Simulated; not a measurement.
This log comes from an electronic-structure code, run on a 12-atom cell of Ti3SiO8 built on tetragonal HfO2 (relaxed group Pmm2). The start is a rough guess from atomic radii.

Structure:
```xyz
12
Lattice="3.3326 0.0000 0.0000 0.0000 6.6652 0.0000 0.0000 0.0000 4.8368" Properties=species:S:1:pos:R:3 pbc="T T T"
Ti    0.0000    4.9989    0.0000
Si    1.6663    0.0000    2.4184
O     1.6663    4.9989    3.3772
O     1.6663    4.9989    0.9588
O     0.0000    0.0000    1.4596
O     0.0000    0.0000    3.8781
Ti    0.0000    1.6663    0.0000
Ti    1.6663    3.3326    2.4184
O     1.6663    1.6663    3.3772
O     1.6663    1.6663    0.9588
O     0.0000    3.3326    1.4596
O     0.0000    3.3326    3.8781
```

Abridged output:
```
Functional definition: PBE
Crystal: 12 atoms, lattice volume = 107.439 Å³
Basis set: ecut = 420 eV, 2101 PW (Γ)
Bands: 56, of which v1, the nominal top of the filled ones, is band 44 counted from 1 (43 counted from 0)
Symmetry: 4 space group operations
Space group: Pmm2 (ITA 25)
k-points: 60 of 192 (time reversal used)
preconditioner: auto → Resta (q_TF=auto, 2.639 Å⁻¹)  ε∞=8.4  [insulator: Δε(μ)=2.162 eV  σ=0.020 eV  ℏωp=28.7 eV]
SCF 1 converged in 9 iterations: F = -12685.078509 eV  dr2 = 9.86e-8
relax step 1: F+E_penalty+E_count = -12685.07850890 eV  max|allowed force component| = 2.653e0 eV/Å  Δτ_max = 0.0000 Å  P = +7.430 GPa  Ω = 107.439 Å³
SCF 2 converged in 9 iterations: F = -12685.848379 eV  dr2 = 3.95e-7
relax step 2: F+E_penalty+E_count = -12685.84837922 eV  max|allowed force component| = 1.500e0 eV/Å  Δτ_max = 0.0959 Å  P = -0.269 GPa  Ω = 110.644 Å³
SCF 3 converged in 7 iterations: F = -12686.783572 eV  dr2 = 7.02e-7
relax step 3: F+E_penalty+E_count = -12686.78357165 eV  max|allowed force component| = 1.706e0 eV/Å  Δτ_max = 0.1948 Å  P = +0.980 GPa  Ω = 113.271 Å³
SCF 4 converged in 7 iterations: F = -12687.101162 eV  dr2 = 2.08e-7
relax step 4: F+E_penalty+E_count = -12687.10116241 eV  max|allowed force component| = 7.102e-1 eV/Å  Δτ_max = 0.1913 Å  P = +0.279 GPa  Ω = 116.468 Å³
SCF 5 converged in 6 iterations: F = -12687.142615 eV  dr2 = 2.90e-7
relax step 5: F+E_penalty+E_count = -12687.14261529 eV  max|allowed force component| = 4.263e-1 eV/Å  Δτ_max = 0.0348 Å  P = -0.220 GPa  Ω = 117.512 Å³
SCF 6 converged in 6 iterations: F = -12687.169901 eV  dr2 = 3.75e-7
relax step 6: F+E_penalty+E_count = -12687.16990079 eV  max|allowed force component| = 3.340e-1 eV/Å  Δτ_max = 0.0384 Å  P = +0.665 GPa  Ω = 116.555 Å³
SCF 7 converged in 6 iterations: F = -12687.189083 eV  dr2 = 1.20e-7
relax step 7: F+E_penalty+E_count = -12687.18908260 eV  max|allowed force component| = 2.423e-1 eV/Å  Δτ_max = 0.0248 Å  P = +0.438 GPa  Ω = 116.530 Å³
[…]
relax step 46: F+E_penalty+E_count = -12688.44018091 eV  max|allowed force component| = 1.974e-2 eV/Å  Δτ_max = 0.0017 Å  P = -0.017 GPa  Ω = 144.924 Å³  (rejected)
SCF 47 converged in 10 iterations: F = -12688.440442 eV  dr2 = 1.61e-11
relax step 47: F+E_penalty+E_count = -12688.44044166 eV  max|allowed force component| = 9.662e-4 eV/Å  Δτ_max = 0.0006 Å  P = +0.000 GPa  Ω = 144.871 Å³
SCF 48 converged in 10 iterations: F = -12688.439736 eV  dr2 = 7.14e-11
relax step 48: F+E_penalty+E_count = -12688.43973566 eV  max|allowed force component| = 1.148e-3 eV/Å  Δτ_max = 0.0019 Å  P = +0.004 GPa  Ω = 145.030 Å³
SCF 49 converged in 7 iterations: F = -12688.445529 eV  dr2 = 8.10e-11
relax step 49: F+E_penalty+E_count = -12688.44552869 eV  max|allowed force component| = 1.146e-3 eV/Å  Δτ_max = 0.0000 Å  P = +0.020 GPa  Ω = 145.030 Å³  (SCF on a basis re-selected at this cell)
SCF 50 converged in 9 iterations: F = -12688.443044 eV  dr2 = 8.89e-9
relax step 50: F+E_penalty+E_count = -12688.44304355 eV  max|allowed force component| = 3.276e-3 eV/Å  Δτ_max = 0.0067 Å  P = +0.003 GPa  Ω = 145.654 Å³
SCF 51 converged in 6 iterations: F = -12688.445895 eV  dr2 = 9.54e-11
relax step 51: F+E_penalty+E_count = -12688.44589506 eV  max|allowed force component| = 3.431e-3 eV/Å  Δτ_max = 0.0000 Å  P = +0.010 GPa  Ω = 145.654 Å³  (SCF on a basis re-selected at this cell)
SCF converged after 6 iterations
Free energy (F): -12688.445895 eV
Fermi energy:    6.905508 eV
--- Forces (eV/Å), atoms counted from 1 ---
  atom   1  Ti      0.00000      0.00157      0.00198
  atom   2  Si      0.00000      0.00000    -0.00343
  atom   3  O       0.00000      0.00067      0.00134
  atom   4  O       0.00000    -0.00010      0.00032
  atom   5  O       0.00000      0.00000    -0.00031
  atom   6  O       0.00000      0.00000      0.00057
  atom   7  Ti      0.00000    -0.00157      0.00198
  atom   8  Ti      0.00000      0.00000    -0.00264
  atom   9  O       0.00000    -0.00067      0.00134
  atom  10  O       0.00000      0.00010      0.00032
  atom  11  O       0.00000      0.00000    -0.00135
  atom  12  O       0.00000      0.00000    -0.00013
--- Stress (GPa, compression-positive) ---
       -0.015124       0.000000       0.000000
        0.000000       0.008000       0.000000
        0.000000       0.000000       0.037692
  P = ⅓ Tr σ = 0.0102 GPa (0.102 kbar)
--- Relaxed structure (44 steps of the walk, 41 accepted, 7 SCFs on fresh bases) ---
  F+E_penalty+E_count = -12688.44589506 eV   max|allowed force component| = 3.431e-3 eV/Å
  cell:  # Å, volume = 145.6543 Å³
    - [3.674691, 0.000000, 0.000000]
    - [0.000000, 5.892616, 0.000000]
    - [0.000000, 0.000000, 6.726580]
  atoms:
    - { symbol: Ti, position: [0.000000, 0.752656, 0.087586] }
    - { symbol: Si, position: [0.500000, 0.000000, 0.398262] }
    - { symbol: O, position: [0.500000, 0.771994, 0.555286] }
    - { symbol: O, position: [0.500000, 0.774863, 0.185770] }
    - { symbol: O, position: [0.000000, 0.000000, 0.333085] }
    - { symbol: O, position: [0.000000, 0.000000, 0.928172] }
    - { symbol: Ti, position: [0.000000, 0.247344, 0.087586] }
    - { symbol: Ti, position: [0.500000, 0.500000, 0.428665] }
    - { symbol: O, position: [0.500000, 0.228006, 0.555286] }
    - { symbol: O, position: [0.500000, 0.225137, 0.185770] }
    - { symbol: O, position: [0.000000, 0.500000, 0.323644] }
    - { symbol: O, position: [0.000000, 0.500000, 0.930888] }
```

**Question.** What input produced it? Give the YAML.

**Answer.**
```yaml
crystal:
  # lattice and atoms as above
kpoints:
  mp_grid: { grid: [8, 4, 6] }
hamiltonian:
  xc: pbe
scf:
  occupations: { method: fermi_dirac, width: 0.02 }
relax:
  f_tol: 0.005
  cell: {}
```
The relax steps with a changing cell volume need the relax block with cell. Keys that only write grids to files are left aside. Not every key shows in the log; this is the file that was used, less any keys that only write grids.

Wall time 92 s on 1 × NVIDIA H100 80GB HBM3 with 2 threads of AMD EPYC 7R13 Processor (Zen 3), on a shared host; peak host memory 1.4 GiB.

The calculation is spin-unpolarised, and the structure need not be a phase that has been made.
